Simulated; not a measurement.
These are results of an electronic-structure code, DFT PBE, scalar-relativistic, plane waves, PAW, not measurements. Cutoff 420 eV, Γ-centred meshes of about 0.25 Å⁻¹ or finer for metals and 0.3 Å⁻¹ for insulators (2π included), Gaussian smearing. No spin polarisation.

Temperature and zero-point effects are left out.

Two forms of TlGa3Si were relaxed alike.

A.

Space group P4/nmm:1 (No. 129). a = 4.522 Å, b = 4.522 Å, c = 10.503 Å, α = 90.00°, β = 90.00°, γ = 90.00°
```csv
atom,site,symmetry,x,y,z
Tl,2c,4mm,0.0000,0.5000,0.7481
Ga,2c,4mm,0.0000,0.5000,0.3589
Ga,2a,-4m2,0.5000,0.5000,0.0000
Ga,2b,-4m2,0.5000,0.5000,0.5000
Si,2c,4mm,0.0000,0.5000,0.1232
```

B.

Space group P4/nmm:1 (No. 129). a = 4.423 Å, b = 4.423 Å, c = 10.936 Å, α = 90.00°, β = 90.00°, γ = 90.00°
```csv
atom,site,symmetry,x,y,z
Tl,2c,4mm,0.0000,0.5000,0.7503
Ga,2c,4mm,0.5000,0.0000,0.8754
Ga,2b,-4m2,0.5000,0.5000,0.5000
Ga,2c,4mm,0.5000,0.0000,0.6421
Si,2a,-4m2,0.5000,0.5000,0.0000
```

Question: Which placement of the atoms is lower in energy, and by how much?

Answer: A is lower, by 54 meV/atom. The two share one framework of sites and differ in which element sits where. A has space group P4/nmm (No. 129), 21.5 Å³/atom and no gap on its mesh; B has space group P4/nmm (No. 129), 21.4 Å³/atom and no gap. Counting Ga or Tl atoms around Si (for each partner element, those within 1.25 times its shortest distance or 1.15 times the sum of covalent radii, where it is the nearest in units of that sum or under 1.3), A has Si 5 and B has Si 4. Even the lower one lies +0.07 eV/atom against the reference forms of the elements (uncorrected), so neither is stable at this level. In A, Tl is surrounded by 12 Ga at 3.39–3.48 Å and 4 Si at 3.47 Å; Ga on a site of symmetry 4mm has 1 Si at 2.48 Å, 4 Ga at 2.70 Å and 4 Tl at 3.39 Å; Si has 5 Ga at 2.48–2.61 Å and 4 Tl at 3.47 Å; 2 more sites not described. In B, Tl has 12 Ga at 3.34–3.52 Å and 4 Si at 3.51 Å; Ga on a site of symmetry 4mm has 1 Ga at 2.55 Å, 4 Si at 2.60 Å and 4 Tl at 3.41 Å; around Si lie 4 Ga at 2.60 Å, 4 Si at 3.13 Å and 4 Tl at 3.51 Å; 2 more sites not described. Both come from trial cells of a structure search.

Spin–orbit coupling, which can matter for Tl, is left out. With atoms moved at random, A came back. B had no clear such test and can be a saddle point.

Wall-clock times, where recorded: PBE cell relaxation (2 runs, 10 atoms), 92 s to 2 min each on one thread; PBE phonon run, 14 min on 3 threads. They ran on Intel Xeon 6975P-C (Granite Rapids). Launch command of the longest: `dft run input.yaml --threads 3 --pin off --max-ram 7680MiB --backend cpu --events-out ev --progress --plain --runs-dir out`. Each time covers all that its run computed. The hosts were shared, and the program was a development build.
